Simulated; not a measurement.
Elements on the sites of an ideal rock salt lattice, at a guessed lattice constant:

```yaml
crystal:
  lattice:
    - [2.27735, 2.27735, 4.55470]
    - [-2.27735, -2.27735, 4.55470]
    - [6.83205, -4.55470, 2.27735]
  atoms:
    - { symbol: N, position: [0.95000, 0.75000, 0.60000] }
    - { symbol: N, position: [0.85000, 0.25000, 0.80000] }
    - { symbol: N, position: [0.35000, 0.75000, 0.80000] }
    - { symbol: N, position: [0.75000, 0.75000, 0.00000] }
    - { symbol: N, position: [0.15000, 0.75000, 0.20000] }
    - { symbol: N, position: [0.05000, 0.25000, 0.40000] }
    - { symbol: N, position: [0.55000, 0.75000, 0.40000] }
    - { symbol: N, position: [0.45000, 0.25000, 0.60000] }
    - { symbol: N, position: [0.25000, 0.25000, 0.00000] }
    - { symbol: N, position: [0.65000, 0.25000, 0.20000] }
    - { symbol: Zr, position: [0.10000, 0.50000, 0.80000] }
    - { symbol: Zr, position: [0.60000, 0.00000, 0.80000] }
    - { symbol: Zr, position: [0.40000, 0.00000, 0.20000] }
    - { symbol: Zr, position: [0.70000, 0.50000, 0.60000] }
    - { symbol: Zr, position: [0.90000, 0.50000, 0.20000] }
    - { symbol: W, position: [0.20000, 0.00000, 0.60000] }
    - { symbol: W, position: [0.00000, 0.00000, 0.00000] }
    - { symbol: W, position: [0.30000, 0.50000, 0.40000] }
    - { symbol: W, position: [0.80000, 0.00000, 0.40000] }
    - { symbol: W, position: [0.50000, 0.50000, 0.00000] }
```

Cell and atoms were relaxed without symmetry on coarser meshes and computed once more. Computed with DFT PBE, scalar-relativistic, plane waves, PAW.

Cutoff 420 eV; k points 7×7×4 on the computed 20-atom cell (Γ-centred); Gaussian smearing, width 0.10 eV; no spin polarisation.

The relaxation ran on 3×3×2 (shifted) and then 4×4×3 k points with a smearing of 0.1 eV, from sites shaken by 0.02 Å.

**Question.** What does the relaxation give?

**Answer.** A volume of 11.15 Å³/atom and no gap on the mesh. It lies 0.82 eV/atom below the elements' standard states (static lattices, no corrections for gases). The atoms leave their sites by 0.16 Å (root mean square) and 0.26 Å at most, and the cell stretches by up to 3.2 % at fixed volume.

```yaml
crystal:
  lattice:
    - [2.11513, 2.27987, 4.51062]
    - [-2.25020, -2.13237, 4.50471]
    - [6.66753, -4.52932, 2.07901]
  atoms:
    - { symbol: N, position: [0.93460, 0.74642, 0.60399] }
    - { symbol: N, position: [0.88211, 0.23536, 0.78418] }
    - { symbol: N, position: [0.33251, 0.76796, 0.80677] }
    - { symbol: N, position: [0.73814, 0.74128, 0.00406] }
    - { symbol: N, position: [0.16680, 0.74416, 0.17992] }
    - { symbol: N, position: [0.06976, 0.26866, 0.40988] }
    - { symbol: N, position: [0.56974, 0.77448, 0.40562] }
    - { symbol: N, position: [0.44136, 0.23250, 0.58383] }
    - { symbol: N, position: [0.23400, 0.24572, 0.00657] }
    - { symbol: N, position: [0.63312, 0.26284, 0.21810] }
    - { symbol: Zr, position: [0.09973, 0.50629, 0.80635] }
    - { symbol: Zr, position: [0.59476, 0.00951, 0.80857] }
    - { symbol: Zr, position: [0.39238, 0.99773, 0.20713] }
    - { symbol: Zr, position: [0.68436, 0.48868, 0.59593] }
    - { symbol: Zr, position: [0.89857, 0.50670, 0.20402] }
    - { symbol: W, position: [0.19836, 0.97181, 0.57712] }
    - { symbol: W, position: [0.96697, 0.02332, 0.99901] }
    - { symbol: W, position: [0.28783, 0.54168, 0.40561] }
    - { symbol: W, position: [0.83646, 0.99572, 0.40140] }
    - { symbol: W, position: [0.52387, 0.46591, 0.98737] }
```

Spin-orbit coupling is left out, which matters for the bands of heavy elements.

Cost: 2 runs of about 21 core-minutes in all (earlier runs that led there not counted), on Arm Neoverse V1 (shared hosts).